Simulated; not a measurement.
Notes on YSb

```xyz
2
Lattice="0.0000 3.1594 3.1594 3.1594 0.0000 3.1594 3.1594 3.1594 0.0000" Properties=species:S:1:pos:R:3 pbc="T T T"
Y     0.0000    0.0000    0.0000
Sb    3.1594    3.1594    3.1594
```

Level: PBE, no spin polarisation; 420 eV; 7×7×7 Γ-centred mesh; fermi-dirac occupations (width 0.011 eV); the program, fixed geometry.

- Formation energy: -1.16 eV an atom against the elements' usual phases (free molecules for gases, crystals otherwise, with no correction for O₂ or N₂), so it is bound against them; other compounds may still compete. Relaxing would lower it.
- Stress: The pressure is -2.9 GPa (compression positive), so with the atoms held at these fractions the cell would first shrink.
- Charges: Bader charges in e: Y +1.66, Sb -1.66. In the mean Y gives up most and Sb takes most.
- Electronic structure: It is a metal, with about 0.21 states/eV a cell as the mean within 0.25 eV of the Fermi level, mostly Sb p (58 %) and Y d (40 %).
- Contacts: Y–Sb at 3.16 Å: least valence density 0.19 e/Å³ and ELF 0.25 there. These are pseudo-fields; inside the PAW spheres they differ from the all-electron ones.

Origin: a known structure type with other elements, at an estimated volume, so it need not be a known compound.

The run behind this (2 atoms in its input) needed 11 s of wall time on one thread (processor not recorded). The program was a development build.
